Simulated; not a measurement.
**What DFT gives for LaSb2Pd**

```xyz
8
Lattice="4.4718 0.0000 0.0000 0.0000 4.4718 0.0000 0.0000 0.0000 9.7729" Properties=species:S:1:pos:R:3 pbc="T T T"
Sb    3.3539    1.1180    4.8864
Sb    1.1180    3.3539    4.8864
Pd    3.3539    1.1180    0.0000
Pd    1.1180    3.3539    0.0000
La    1.1180    1.1180    2.4882
La    3.3539    3.3539    7.2847
Sb    1.1180    1.1180    6.3964
Sb    3.3539    3.3539    3.3765
```

Method: PBE, no spin polarisation; PAW, plane waves to 420 eV, 8×8×4 Γ-centred mesh, cold occupations (width 0.0536 eV), atoms fixed.

- Formation energy: 0.45 eV an atom against the elements' usual phases (free molecules for gases, crystals otherwise, with no correction for O₂ or N₂), so at this geometry it isn't bound against them. Relaxing would lower it.
- Forces: The largest is on Sb7 (and as large on other atoms): 5.71 eV/Å, components (0.00, 0.00, 5.71). It makes 124° with the line to a nearest neighbour, Sb1 at 2.70 Å.
- Electronic structure: It is a metal, with about 6.8 states/eV a cell as the mean within 0.25 eV of the Fermi level, mostly Sb p (34 %) and La d (34 %).
- Stress: The pressure is 17.5 GPa (compression positive), so with the atoms held at these fractions the cell would first expand; the forces are large, so a full relaxation may end otherwise. The principal stresses 11.9, 20.3, 20.3 GPa differ, so its shape would change too.
- Charges: Bader charges in e: La +1.24, Sb -0.33, Pd -0.59. In the mean La gives up most and Pd takes most.
- Contacts: Sb–Sb at 2.70 Å: least valence density 0.43 e/Å³ and ELF 0.48 there. Pd–Pd at 3.16 Å: least valence density 0.15 e/Å³ and ELF 0.20 there. La–Sb at 3.28 Å: least valence density 0.19 e/Å³ and ELF 0.23 there. These are pseudo-fields; inside the PAW spheres they differ from the all-electron ones.

Origin: a known structure type with other elements, at an estimated volume, so it need not be a known compound. Caveats: atoms or cell far from equilibrium; f levels without a U or exact exchange are poorly placed.

The run behind this (8 atoms in its input) needed 88 s (wall time) on one thread (processor not recorded). The program was a development build.
